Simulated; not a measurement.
Method: DFT PBE, scalar-relativistic, plane waves, PAW. All cells share a 420 eV cutoff and Γ-centred k meshes spaced about 0.3 Å⁻¹ or finer (0.25 for metals, 2π included). No spin polarisation in the final relaxations.

All energies are static (0 K, no zero-point motion). All come from trial cells, and lower structures may exist.

Question: Which of these relaxed structures of Sc3B2N is the lowest in energy?
1.

```cif
data_structure
_symmetry_space_group_name_H-M 'P3m1'
_symmetry_Int_Tables_number 156
_cell_length_a 3.1811
_cell_length_b 3.1811
_cell_length_c 8.9779
_cell_angle_alpha 90.000
_cell_angle_beta 90.000
_cell_angle_gamma 120.000
_cell_volume 78.68
loop_
_atom_site_label
_atom_site_type_symbol
_atom_site_symmetry_multiplicity
_atom_site_Wyckoff_symbol
_atom_site_fract_x
_atom_site_fract_y
_atom_site_fract_z
_atom_site_occupancy
Sc1 Sc 1 b 0.33333 0.66667 0.38807 1
Sc2 Sc 1 c 0.66667 0.33333 0.66715 1
Sc3 Sc 1 b 0.33333 0.66667 0.00158 1
B1 B 1 c 0.66667 0.33333 0.19020 1
B2 B 1 a 0.00000 0.00000 0.18635 1
N1 N 1 a 0.00000 0.00000 0.53866 1
```

2.

```cif
data_structure
_symmetry_space_group_name_H-M 'Cmmm'
_symmetry_Int_Tables_number 65
_cell_length_a 3.1707
_cell_length_b 14.2805
_cell_length_c 3.3867
_cell_angle_alpha 90.000
_cell_angle_beta 90.000
_cell_angle_gamma 90.000
_cell_volume 153.35
loop_
_atom_site_label
_atom_site_type_symbol
_atom_site_symmetry_multiplicity
_atom_site_Wyckoff_symbol
_atom_site_fract_x
_atom_site_fract_y
_atom_site_fract_z
_atom_site_occupancy
Sc1 Sc 4 j 0.50000 0.84449 0.50000 1
Sc2 Sc 2 a 0.00000 0.00000 0.00000 1
B1 B 4 i 0.00000 0.78033 0.00000 1
N1 N 2 c 0.50000 0.00000 0.50000 1
```

3.

```cif
data_structure
_symmetry_space_group_name_H-M 'P4/mbm'
_symmetry_Int_Tables_number 127
_cell_length_a 6.1792
_cell_length_b 6.1792
_cell_length_c 4.1283
_cell_angle_alpha 90.000
_cell_angle_beta 90.000
_cell_angle_gamma 90.000
_cell_volume 157.63
loop_
_atom_site_label
_atom_site_type_symbol
_atom_site_symmetry_multiplicity
_atom_site_Wyckoff_symbol
_atom_site_fract_x
_atom_site_fract_y
_atom_site_fract_z
_atom_site_occupancy
Sc1 Sc 4 h 0.82088 0.32088 0.50000 1
Sc2 Sc 2 a 0.50000 0.50000 0.00000 1
B1 B 4 g 0.09235 0.40765 0.00000 1
N1 N 2 b 0.50000 0.50000 0.50000 1
```

Answer: 1. It has space group P3m1 (No. 156); the next, 2, with space group Cmmm (No. 65), lies 70 meV/atom higher. Counting B or N atoms around Sc (for each partner element, those within 1.25 times its shortest distance or 1.15 times the sum of covalent radii, where it is the nearest in units of that sum or under 1.3; a plus sign parts groups by distance over the sum of covalent radii; a slash parts the counts of unlike sites), the lowest has Sc 3/6/9 and the next has Sc 4+2/7. The lowest holds B–B nets (shortest 1.84 Å); the next holds B–B chains (shortest 1.81 Å).

With atoms moved at random, P3m1 came back. Without a clear test, and held by symmetry: Cmmm and P4/mbm. Some structure types and database cells were kept out of the candidates from the start, so a known form may be missing.

Run times: 6 of the runs behind this (PBE cell relaxation; inputs of 6 to 12 atoms) needed 22 s to 3.5 min of wall time each (median 78 s), on one thread of Intel Xeon Platinum 8259CL (Skylake/Cascade Lake). Launch command: `dft run input.yaml --threads 1 --pin off --max-ram 2560MiB --backend cpu --events-out ev --progress --plain --runs-dir out`. The hosts were shared with other jobs. The program was a development build.
